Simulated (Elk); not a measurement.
# Eigenvalues along a path: a virtual crystal with nuclear charges 50.00, 34.10

```
cell (Å)
  0.0000 2.6454 2.6454
  2.6454 0.0000 2.6454
  2.6454 2.6454 0.0000
atom  nuclear charge  fractional position
  1  50.00  0.0000 0.0000 0.0000
  2  34.10  0.5000 0.5000 0.5000
```

This is a prototype cell at a chosen volume, and whether it is the ground state is a separate question.

Level of theory: DFT with PBE, scalar-relativistic, in Elk 11.2.3 (with local patches); a Γ-centred 10×10×10 k mesh, Fermi–Dirac smearing of 0.054 eV, R·Kmax = 7.5, lmax = 8, sphere radii Sn 2.37, Z=34.10 2.37 bohr, no spin polarisation. all-electron APW+lo with Dirac cores.

This run: nuclear charges 50 and 34.1.

Fractional nuclear charges stand for the mean of neighbouring elements (virtual-crystal approximation).

Spin–orbit coupling is left out of the bands (the Dirac cores keep it), which matters for the heavy atoms. Elk's basis wasn't converged run by run.

Path points, in fractions of the reciprocal vectors: Γ (0.000, 0.000, 0.000), X (0.500, 0.000, 0.500), U (0.625, 0.250, 0.625), K (0.375, 0.375, 0.750), L (0.500, 0.500, 0.500), W (0.500, 0.250, 0.750). The distance column jumps between branches of the path. Levels in eV from the Fermi level; bands 9 to 24, counted from the lowest band of the run. The gap is zero.

```
# k(1/Å) point b9 b10 b11 b12 b13 b14 b15 b16 b17 b18 b19 b20 b21 b22 b23 b24
0.000 Γ -22.63 -22.63 -22.60 -22.60 -22.60 -18.14 -4.33 -4.33 -4.33 -4.17 4.57 4.57 4.57 5.20 5.20 5.20
0.170 - -22.63 -22.63 -22.60 -22.60 -22.60 -18.06 -5.61 -4.47 -4.47 -2.69 3.61 3.99 4.35 4.35 5.86 5.86
0.339 - -22.66 -22.62 -22.60 -22.58 -22.58 -17.79 -6.73 -4.85 -4.85 -1.22 1.51 3.07 4.35 4.35 7.13 7.13
0.509 - -22.69 -22.61 -22.61 -22.57 -22.57 -17.36 -7.62 -5.35 -5.35 -1.86 1.79 2.25 4.70 4.70 8.74 8.74
0.679 - -22.74 -22.62 -22.60 -22.55 -22.55 -16.77 -8.32 -5.85 -5.85 -3.78 1.60 3.70 5.32 5.32 9.32 10.58
0.848 - -22.79 -22.63 -22.59 -22.53 -22.53 -16.10 -8.86 -6.26 -6.26 -5.45 1.13 5.68 6.08 6.08 10.04 12.43
1.018 - -22.83 -22.63 -22.59 -22.52 -22.52 -15.51 -9.27 -6.56 -6.53 -6.53 0.85 6.79 6.79 7.28 10.80 13.25
1.188 X -22.85 -22.63 -22.59 -22.51 -22.51 -15.26 -9.45 -6.95 -6.62 -6.62 0.76 7.11 7.11 7.94 11.22 13.10
1.328 - -22.84 -22.63 -22.59 -22.51 -22.51 -15.26 -9.38 -7.89 -6.53 -5.70 1.00 6.52 6.84 7.67 11.88 12.10
1.467 - -22.82 -22.62 -22.60 -22.52 -22.51 -15.27 -9.17 -8.89 -6.28 -4.72 1.70 5.33 6.23 6.98 10.80 12.56
1.607 U -22.79 -22.62 -22.61 -22.54 -22.52 -15.34 -9.69 -8.83 -5.88 -3.86 2.60 4.05 5.71 6.13 9.59 11.69
2.335 K -22.79 -22.62 -22.61 -22.54 -22.52 -15.34 -9.69 -8.83 -5.88 -3.86 2.60 4.05 5.71 6.13 9.59 11.69
2.492 - -22.76 -22.64 -22.58 -22.55 -22.53 -15.55 -10.21 -8.31 -5.29 -2.95 2.72 2.86 5.16 6.30 8.38 10.52
2.650 - -22.72 -22.65 -22.57 -22.57 -22.54 -15.95 -10.25 -7.66 -4.60 -2.02 1.62 2.18 4.29 7.35 8.24 9.34
2.807 - -22.69 -22.66 -22.59 -22.56 -22.56 -16.48 -9.85 -6.92 -3.99 -1.00 0.94 1.29 3.61 6.48 8.26 10.49
2.964 - -22.66 -22.66 -22.59 -22.57 -22.56 -17.02 -9.11 -6.15 -3.69 0.12 0.38 0.92 3.17 5.79 7.32 9.53
3.122 - -22.66 -22.64 -22.60 -22.58 -22.57 -17.49 -8.11 -5.42 -3.78 -0.61 1.42 1.63 3.05 5.25 6.55 7.65
3.279 - -22.64 -22.63 -22.60 -22.59 -22.59 -17.85 -6.93 -4.83 -4.03 -1.69 2.78 2.85 3.32 4.87 5.98 6.22
3.437 - -22.63 -22.63 -22.60 -22.60 -22.60 -18.07 -5.62 -4.45 -4.25 -2.91 3.95 4.04 4.28 4.65 5.37 5.55
3.594 Γ -22.63 -22.63 -22.60 -22.60 -22.60 -18.14 -4.33 -4.33 -4.33 -4.17 4.57 4.57 4.57 5.20 5.20 5.20
3.766 - -22.63 -22.63 -22.60 -22.60 -22.60 -18.06 -5.78 -4.31 -4.31 -2.84 3.75 4.17 4.17 5.03 5.03 5.32
3.937 - -22.63 -22.63 -22.60 -22.58 -22.58 -17.80 -7.33 -4.27 -4.27 -1.73 2.83 2.99 2.99 5.22 5.54 5.54
4.109 - -22.65 -22.65 -22.60 -22.57 -22.57 -17.39 -8.80 -4.18 -4.18 -1.13 1.84 1.84 2.25 5.50 6.44 6.44
4.280 - -22.67 -22.67 -22.61 -22.56 -22.56 -16.89 -10.10 -4.07 -4.07 -1.04 0.91 0.91 1.94 6.43 7.65 7.65
4.451 - -22.68 -22.68 -22.60 -22.54 -22.54 -16.41 -11.07 -3.95 -3.95 -1.13 0.29 0.29 1.77 7.81 9.09 9.09
4.623 L -22.68 -22.68 -22.60 -22.54 -22.54 -16.20 -11.45 -3.91 -3.91 -1.18 0.07 0.07 1.71 8.77 10.14 10.14
4.763 - -22.68 -22.67 -22.59 -22.54 -22.54 -16.15 -11.37 -4.51 -4.12 -0.74 -0.52 0.43 2.60 8.15 9.76 10.58
4.903 - -22.70 -22.66 -22.59 -22.55 -22.54 -15.99 -11.16 -5.60 -4.76 -1.12 -0.26 1.60 3.99 7.29 8.67 11.03
5.043 - -22.73 -22.65 -22.58 -22.56 -22.53 -15.77 -10.81 -6.65 -5.71 -1.35 0.13 3.06 4.84 7.13 7.68 11.43
5.183 - -22.75 -22.64 -22.58 -22.57 -22.52 -15.52 -10.32 -7.52 -6.76 -1.37 0.55 4.14 4.65 7.37 7.92 12.02
5.323 - -22.78 -22.63 -22.57 -22.57 -22.51 -15.32 -9.72 -8.09 -7.72 -1.33 0.93 4.27 4.29 8.15 8.60 12.73
5.462 W -22.79 -22.64 -22.58 -22.58 -22.51 -15.24 -9.28 -8.29 -8.29 -1.30 1.10 4.15 4.15 8.81 8.81 13.15
5.611 - -22.80 -22.62 -22.60 -22.55 -22.51 -15.24 -9.12 -8.77 -7.74 -2.36 2.29 2.87 5.49 8.09 9.71 13.02
5.759 - -22.82 -22.62 -22.60 -22.53 -22.51 -15.25 -9.14 -8.64 -7.20 -3.97 1.78 4.24 6.73 7.55 10.77 12.62
5.908 - -22.84 -22.63 -22.59 -22.51 -22.51 -15.25 -9.37 -7.86 -6.78 -5.47 1.03 6.12 7.22 7.62 11.84 12.03
6.056 X -22.85 -22.63 -22.59 -22.51 -22.51 -15.26 -9.45 -6.95 -6.62 -6.62 0.76 7.11 7.11 7.94 11.22 13.10
```

Cost: the Elk run behind this (2 atoms in its input) took 22 s on one thread of Arm Neoverse V2. Launch command: `OMP_NUM_THREADS=1 elk`. The host was shared with other jobs, which can slow a run.
